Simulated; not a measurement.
## MoF$_{3}$ in the program, settings compared

Input:

```yaml
crystal:
  lattice:
    - [5.474167, 0.0, 0.0]
    - [-2.737083, 4.740769, 0.0]
    - [-2.737083, 1.580253, 4.581152]
  atoms:
    - { symbol: F, position: [0.8103, 0.75, 0.75] }
    - { symbol: F, position: [0.25, 0.3103, 0.75] }
    - { symbol: F, position: [0.6897, 0.1897, 0.75] }
    - { symbol: F, position: [0.1897, 0.25, 0.25] }
    - { symbol: F, position: [0.75, 0.6897, 0.25] }
    - { symbol: F, position: [0.3103, 0.8103, 0.25] }
    - { symbol: Mo, position: [0.0, 0.0, 0.0], spin: -1.5 }
    - { symbol: Mo, position: [0.5, 0.5, 0.5], spin: 1.5 }
kpoints:
  mp_grid: { grid: [4, 4, 4], shift: [0, 0, 0] }
magnetization:
  spin_polarized: true
scf:
  occupations: { method: fermi_dirac }
hamiltonian:
  pseudopotentials: { kind: paw }
  xc: pbe
  hubbard:
    projectors: all-electron-ortho-atomic
    sites: [{ species: Mo, l: d, u_eff: 1.97 }]
    double_counting: amf
basis:
  ecutwfc: 420
output:
  forces: true
  stress: true
  eigenvalues: true
```

The command:

```bash
dft run input.yaml --threads 1 --pin off --max-ram 2560MiB --backend cpu --events-out ev --progress --plain --runs-dir out
```

Origin of the cell: a known structure type with other elements, at an estimated volume, so it need not be a known compound.

The smearing width isn't typed, so it takes its default of 0.1 eV.

Output of this run (shortened):

```
SCF iter   1: F=—  HF=-14763.092699 eV  Δρ=4.37e-2  dr2=5.36e0  dr2_m=5.12e-1  M=-0.000 μB ∫|m|=3.752 μB
SCF iter   2: F=—  HF=-14763.296887 eV  Δρ=2.44e-2  dr2=1.25e0  dr2_m=2.18e-1  M=-0.000 μB ∫|m|=4.672 μB  defer=32
SCF iter   3: F=—  HF=-14763.617379 eV  Δρ=1.17e-2  dr2=3.46e-1  dr2_m=3.05e-2  M=0.000 μB ∫|m|=5.000 μB  defer=30
SCF iter   4: F=—  HF=-14763.838142 eV  Δρ=3.54e-3  dr2=4.29e-2  dr2_m=1.59e-3  M=-0.000 μB ∫|m|=5.079 μB  defer=26
SCF iter   5: F=—  HF=-14763.965259 eV  Δρ=1.30e-3  dr2=1.00e-2  dr2_m=3.14e-4  M=-0.000 μB ∫|m|=5.102 μB  defer=26
[… 2 lines left out …]
SCF iter   8: F=—  HF=-14764.081661 eV  Δρ=3.15e-4  dr2=2.49e-4  dr2_m=3.84e-5  M=0.000 μB ∫|m|=5.114 μB  defer=22
SCF iter   9: F=—  HF=-14764.098641 eV  Δρ=2.19e-4  dr2=1.07e-4  dr2_m=2.02e-5  M=0.000 μB ∫|m|=5.116 μB  defer=22
SCF iter  10: F=—  HF=-14764.098638 eV  Δρ=9.11e-5  dr2=6.75e-6  dr2_m=6.74e-6  M=0.000 μB ∫|m|=5.115 μB  defer=22
SCF iter  11: F=—  HF=-14764.098645 eV  Δρ=2.64e-5  dr2=1.20e-6  dr2_m=4.93e-7  M=0.000 μB ∫|m|=5.116 μB  defer=22
SCF iter  12: F=-14764.098646 eV  HF=-14764.098646 eV  Δρ=2.94e-6  dr2=3.82e-8  dr2_m=2.48e-9  M=-0.000 μB ∫|m|=5.116 μB
SCF 1 converged in 12 iterations: F = -14764.098646 eV  dr2 = 3.82e-8
SCF converged after 12 iterations
Magnetization: -0.0000 μB (35.0000 up, 35.0000 down)
Absolute magnetization: 5.1139 μB (∫|ρ↑−ρ↓|, with the PAW one-centre terms)
Spin contamination: 2.6296 ħ² per cell (⟨S²⟩ above its minimum at these occupations)
Per-site moments (μB) at R_I (Å): [(-1.130e-9, 0.816485), (-1.130e-9, 0.816485), (-1.130e-9, 0.816485), (-1.130e-9, 0.816485), (-1.130e-9, 0.816485), (-1.130e-9, 0.816485), (-1.451952, 0.816485), (1.451952, 0.816485)]
Free energy (F): -14764.098646 eV
Harris-Foulkes:  -14764.098646 eV  (|F-HF|=4.13e-8)
Internal energy: -14764.098620 eV  (E = F + TS)
E sigma→0 (E₀):  -14764.098633 eV
Entropy (-TS):   -0.000026 eV (-0.003 meV/atom)
Fermi energy:    7.688570 eV
--- Per-component energies (eV) ---
  E_band       = -747.095307
  E_kinetic    = 2128.259170
  E_local      = -7422.884796  (includes V_loc(G=0)·N_el)
  E_nonlocal   = 735.291865
  E_hartree    = 2785.625691
  E_xc         = -842.443650
  E_vxc        = -1067.039892  (∫ρ·V_xc dr)
  E_hubbard    = -1.285860  (on-site DFT+U / exact-exchange correction)
  E_vhub       = -2.571723  (the Hubbard potential's part of the band-sum identity)
  E_paw        = -7610.552234  (= ΣΔE_a)
  E_vpaw       = -689.422777  (= ΣTr[D̂ρ^β])
  E_aug_tail   = 0.012821  (compensation charges beyond the density's cutoff)
  E_ewald      = -4536.121627
  E_smearing   = -0.000026  (= −TS)
[… 8 lines left out …]
  atom   5  F      0.226686    -0.392632    -0.000000
  atom   6  F      0.226686     0.392632     0.000000
  atom   7  Mo     0.000000     0.000000     0.000000
  atom   8  Mo    -0.000000    -0.000000     0.000000
  max |Σ_I F_I| component: 5.55e-17 eV/Å
--- Stress (GPa, compression-positive) ---
       15.192050      -0.000000       0.000000
        0.000000      15.192050      -0.000000
        0.000000      -0.000000      15.310645
  P = ⅓ Tr σ = 15.2316 GPa (152.316 kbar)
Occupation matrices written to <dir>
```

The same input was run again with these changes:

1. `hamiltonian.xc` pbe → r2scan; `accuracy` default → medium
2. `kpoints.mp_grid.grid` [4, 4, 4] → [6, 6, 6]
3. `hamiltonian.hubbard` { projectors: all-electron-ortho-atomic, sites: [{ species: Mo, l: d, u_eff: 1.97 }], double_counting: amf } → { sites: [{ species: Mo, l: d, u_eff: 6.0 }], double_counting: fll }
4. `hamiltonian.xc` pbe → rpbe; `scf.lower_state_search` default → "off"; `scf.occupations.method` fermi_dirac → tetrahedron

```
 run        end  SCF iterations  P (GPa)  max force component (eV/Å)  moment (μB)  ΔE(σ→0) (meV/atom)
base  converged              12    15.23                       0.453         0.00                   0
   1  converged              13    13.79                       0.459         0.00                   –
   2  converged              12    15.23                       0.453         0.00                0.01
   3  converged              16    20.65                       0.659         0.00                   –
   4  converged              14    18.88                       0.545         0.00                   –
```

Energies are compared only where functional, datasets, charge and starting cell are the same.

Caveats of the base run: one start, so the magnetic state may not be the lowest.

Run 1: the cutoff lies below the datasets' advice.
Run 4: forces and stress under tetrahedra may miss the slope of the energy; forces of this functional can be a tenth off on datasets made under PBE.

Time of the base run: 9.9 s on 1 thread of Intel(R) Xeon(R) 6975P-C (Granite Rapids), on a shared host, peak memory 0.53 GiB, from the program's own first density.
